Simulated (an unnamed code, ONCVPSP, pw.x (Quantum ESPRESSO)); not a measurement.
## silicon (Si): does the ONCV potential hold in the solid?

- Element: silicon
- Generator: ONCVPSP 4.0.1.1 (patched build)
- Type: optimised norm-conserving Vanderbilt (ONCV)
- Functional: PBE
- Relativity: scalar-relativistic
- Frozen core: [Ne]
- Valence charge: 4
- Reference configuration: 3s2 3p2
- Partial waves: 3s: rc 1.80 bohr, ncon 5, nbas 8, qcut 3 1/bohr, 2 projectors, debl 3.8 Ha; 3p: rc 2.00 bohr, ncon 3, nbas 7, qcut 3.3 1/bohr, 2 projectors, debl 3.5 Ha; d scattering state at 0.16 Ha: rc 1.55 bohr, ncon 4, nbas 8, qcut 7.3 1/bohr, 2 projectors, debl 0.4 Ha
- Local potential: polynomial inside 1.40 bohr (lpopt 5, dvloc0 3 Ha)
- Core correction: none

Atomic tests: cutoffs needed: 19 Ha and 42 Ha (the cutoffs (Ha) at which the residual kinetic energy of the hardest occupied pseudo-wave falls to 1 and 0.1 mHa per electron); ghost test: no bound ghost flagged; no localised positive-energy state flagged; largest excitation error: +58 meV (all-electron minus pseudo) for 3s1 3p0, out of 4 test configurations.

Crystal test: bcc Si in pw.x 7.5, no spin, 15³ k-points, Fermi–Dirac smearing 0.01 Ry, cutoffs 100/400 Ry. The lattice is a test structure that the element need not adopt, and mesh and smearing are coarse.

pw.x input:

```
&control
  calculation='scf', prefix='x', pseudo_dir='./', outdir='./tmp', tstress=.true., disk_io='none'
/
&system
  ibrav=0, nat=1, ntyp=1, ecutwfc=100, ecutrho=400, nbnd=9,
  occupations='smearing', smearing='fd', degauss=0.01
/
&electrons
  conv_thr=1e-09, mixing_beta=0.4, electron_maxstep=70
/
ATOMIC_SPECIES
Si 1.0 Si.UPF
CELL_PARAMETERS angstrom
  -1.53943562 1.53943562 1.53943562
  1.53943562 -1.53943562 1.53943562
  1.53943562 1.53943562 -1.53943562
ATOMIC_POSITIONS crystal
Si 0.0000 0.0000 0.0000
K_POINTS automatic
15 15 15 0 0 0
```

```bash
pw.x < Si.scf.in > Si.scf.out
```

Problem. How does the run end?

Solution. It converges; the pressure is 0.93 GPa against 0.35 GPa from all-electron LAPW.  The log shows:

```
Message from routine setup:
     using ibrav=0 with symmetry is DISCOURAGED, use correct ibrav instead
     lattice parameter (alat)  =       5.0387  a.u.
     unit-cell volume          =      98.4784 (a.u.)^3
     number of electrons       =         4.00
     number of Kohn-Sham states=            9
     kinetic-energy cutoff     =     100.0000  Ry
     charge density cutoff     =     400.0000  Ry
     scf convergence threshold =      1.0E-09
     Exchange-correlation= PBE
     number of k points=   120  Fermi-Dirac smearing, width (Ry)=  0.0100
     iteration #  1     ecut=   100.00 Ry     beta= 0.40
     total energy              =      -7.84403063 Ry
     estimated scf accuracy    <       0.00334298 Ry
     iteration #  2     ecut=   100.00 Ry     beta= 0.40
     total energy              =      -7.84387394 Ry
     estimated scf accuracy    <       0.00105814 Ry
     iteration #  3     ecut=   100.00 Ry     beta= 0.40
     total energy              =      -7.84391253 Ry
     estimated scf accuracy    <       0.00000388 Ry
     iteration #  4     ecut=   100.00 Ry     beta= 0.40
     total energy              =      -7.84391332 Ry
     estimated scf accuracy    <       0.00000012 Ry
     iteration #  5     ecut=   100.00 Ry     beta= 0.40
     the Fermi energy is    10.4831 ev
!    total energy              =      -7.84391334 Ry
     estimated scf accuracy    <          1.7E-10 Ry
     smearing contrib. (-TS)   =      -0.00186139 Ry
     The total energy is F=E-TS. E is the sum of the following terms:
     one-electron contribution =       4.57252369 Ry
     hartree contribution      =       0.02917253 Ry
     xc contribution           =      -2.43592774 Ry
     ewald contribution        =     -10.00782043 Ry
     convergence has been achieved in   5 iterations
          total   stress  (Ry/bohr**3)                   (kbar)     P=        9.33
     Message from routine punch:
     Nothing written, as per user request (disk_io='none')
```

Cost: one of the runs behind this, made with ONCVPSP, took 4.2 s (wall time) on one thread of Arm Neoverse N1. Command: `oncvpsp.x < Si.dat > Si.out`. The machine was shared, so the time is rough.
